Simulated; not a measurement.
**CoGe₂Ru: rattling a relaxed structure**

The structure comes from a generated guess, relaxed at this level; another structure or a mixture of phases may lie lower.

These are results of DFT PBE, scalar-relativistic, plane waves, PAW, not measurements. Plane waves to 420 eV, a k mesh through Γ of 10×10×8 on the computed 8-atom cell and Gaussian smearing (0.10 eV); no spin polarisation.

The cell below (8 atoms, space group Cmcm (No. 63)) is relaxed within its symmetry.

```
CELL_PARAMETERS angstrom
1.88611 -6.25819 0.00000
1.88611 6.25819 0.00000
0.00000 0.00000 4.98478
ATOMIC_POSITIONS crystal
Co 0.00000 0.00000 0.00000
Co 0.00000 0.00000 0.50000
Ge 0.16545 0.83455 0.75000
Ge 0.83455 0.16545 0.25000
Ge 0.43948 0.56052 0.75000
Ge 0.56052 0.43948 0.25000
Ru 0.19325 0.80675 0.25000
Ru 0.80675 0.19325 0.75000
```

For the test it was strained at random (σ = 1.5 % a component), the atoms were moved at random (σ = 0.15 Å), and all was relaxed again on a coarse 6×4×6 mesh (in the run’s order of axes) with 0.20 eV smearing, with no symmetry imposed.

Trial moments died out on the coarse mesh, so the last step has no spin; another magnetic start might hold.

Q: Is the structure stable against such a distortion?

A: It returns, within 1 meV/atom of the unmoved cell on that mesh and with the same symmetry when read at 0.1 Å. So it is stable against the distortions that fit this cell and that this random move excites. Modes that don't fit the cell aren't tested.

Wall times with 8 atoms in the input, where recorded: PBE single point (2 runs), 4.5 to 18 s each; PBE cell relaxation (2 runs), 71 s to 2.2 min each. They ran on 4 threads of Arm Neoverse V2. Launch command: `dft run input.yaml --threads 4 --pin off --max-ram 8192MiB --backend cpu --events-out ev --progress --plain --runs-dir out`. Each time covers all that its run computed. The hosts were shared with other jobs. The program was a development build.
